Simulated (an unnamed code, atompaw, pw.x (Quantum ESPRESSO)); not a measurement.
## From atom to crystal: PAW (atompaw) potential for Pt (Z = 78)

- Element: platinum (Pt)
- Generator: atompaw 4.2.0.5
- Type: PAW
- Functional: LDA (PW92)
- Relativity: scalar-relativistic
- Frozen core: [Xe] 4f14
- Valence charge: 10
- Reference configuration: 5d8 6s2 6p0
- Partial waves: 6s (bound): rc 2.00 bohr; 6s channel at 2 Ry: rc 2.00 bohr; 6p (bound, empty): rc 3.00 bohr; 6p channel at 0.25 Ry: rc 3.00 bohr; 5d (bound): rc 1.65 bohr; 5d channel at 4.3 Ry: rc 3.00 bohr
- Local potential: bessel scheme, radius 2.40 bohr
- Core correction: smooth core density matched at 1.70 bohr
- Augmentation charge: sinc compensation charge, radius 2.40 bohr; PAW radius 3.00 bohr; waves and projectors: custom rrkj gramschmidtortho

Crystal test: fcc Pt in pw.x 7.5, no spin, 14³ k-points, Fermi–Dirac smearing 0.01 Ry, cutoffs 85/850 Ry. The reference is all-electron LAPW (unnamed code) with the same functional, mesh and smearing; V0 and B0 come from Birch–Murnaghan fits to the pressures at five volumes. Errors are pseudo minus all-electron; Δ is the rms difference of the E(V) curves that follow from these fits, minima aligned, over ±6 % about the mean V0. Mesh and smearing are coarse, so the numbers serve the comparison and aren't converged zero-temperature values; the lattice is a test structure that the element need not adopt.

```tsv
V (Å³/atom)	P all-electron (GPa)	P pseudo (GPa)
14.025	18.50	25.72
14.394	8.78	14.49
14.763	0.47	5.04
15.132	-6.63	-3.23
15.501	-12.68	-10.19
```

All-electron: a0 = 3.896 Å (V0 = 14.79 Å³/atom), B0 = 304.3 GPa.

Pseudopotential: mean pressure error (GPa): +4.68; a0 (Å): 3.913; a0 error (%): +0.44; B0 error (%): +7.5; Δ (meV/atom): 14.1. The largest radius (3.00 bohr) exceeds half the bond length (2.60 bohr), so the spheres overlap, which is one possible source of error among others. This is a poor potential for the solid. Note: ghost state, extra bound levels that the all-electron valence spectrum of the same l lacks: s at -15.6 eV. A true bound ghost makes a file unfit for plane-wave use.

**Question.** At the middle volume, how do free energy and pressure move when the wave cutoff is lowered (ecutrho held at 850 Ry)?

**Answer.**

```
cutoff (Ry)  shift of F (meV/atom)  shift of P (GPa)
         38                 +351.3             -6.13
         51                 +174.2             -6.82
         68                  +59.0             -1.53
```

The run at the middle volume (104 k-points, 16 iterations) took about 25 s on one core of a shared host (AMD EPYC 9R45 96-Core Processor, 96 threads, 376 GiB, load 79).
